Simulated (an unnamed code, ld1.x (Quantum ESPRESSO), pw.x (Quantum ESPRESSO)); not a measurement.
From atom to crystal: TM potential for Os

* Element: Os
* Generator: ld1.x (Quantum ESPRESSO) 7.5
* Type: norm-conserving Troullier–Martins (Kleinman–Bylander form)
* Functional: PBE
* Relativity: scalar-relativistic
* Frozen core: [Xe] 4f14
* Valence charge: 8
* Reference configuration: 5d6 6s2 6p0
* Partial waves: 6s (bound): rc 2.20 bohr; 5d (bound): rc 2.40 bohr; 6p (bound, empty): rc 3.50 bohr
* Local potential: the p channel
* Core correction: Bessel-smoothed model core inside 1.80 bohr

Atomic tests: cutoffs needed: 35 Ry and 40 Ry (the cutoffs (Ry, on a coarse ladder) from which the occupation-weighted sum of valence levels, in a spherical-Bessel basis at the reference potential, stays within 10 and 1 mRy of its value at 400 Ry); ghost test: no extra level below or beside the all-electron valence levels (s, d, p, f tested) (spherical-Bessel basis up to 400 Ry, 20 bohr box); configuration tests: 1 of 7 tests not solved or not reliable.

Crystal test: fcc Os in pw.x 7.5, no spin, 15³ k-points, Fermi–Dirac smearing 0.01 Ry, cutoffs 50/200 Ry. The reference is all-electron LAPW (unnamed code) with the same functional, mesh and smearing; V0 and B0 come from Birch–Murnaghan fits to the pressures at five volumes. Errors are pseudo minus all-electron; Δ is the rms difference of the E(V) curves that follow from these fits, minima aligned, over ±6 % about the mean V0. Mesh and smearing are coarse, so the numbers serve the comparison and aren't converged zero-temperature values; the lattice is a test structure that the element need not adopt.

```
V (Å³/atom)  P all-electron (GPa)  P pseudo (GPa)
     13.607                 22.98           82.23
     13.965                 10.88           64.10
     14.323                  0.41           48.32
     14.681                 -8.65           34.56
     15.039                -16.48           22.57
```

All-electron: a0 = 3.856 Å (V0 = 14.34 Å³/atom), B0 = 387.2 GPa.

Pseudopotential: mean pressure error (GPa): +48.53. The pressure does not cross zero within the volumes sampled, so no fit is given. The largest radius (3.50 bohr) exceeds half the bond length (2.58 bohr), so the spheres overlap, which is one possible source of error among others. This is a poor potential for the solid. Atomic configuration tests: 1 of 7 tests not solved or not reliable.

At the middle volume, how do free energy and pressure move when the wave cutoff is lowered (ecutrho kept at four times it)?

```tsv
cutoff (Ry)	shift of F (meV/atom)	shift of P (GPa)
22	+2746.9	-135.26
30	+139.7	-12.95
40	+2.4	+0.13
```

The run at the middle volume (120 k-points, 6 iterations) took about 7.4 s on one core of a shared host (Neoverse-V1, 32 threads, 247 GiB, load 8).
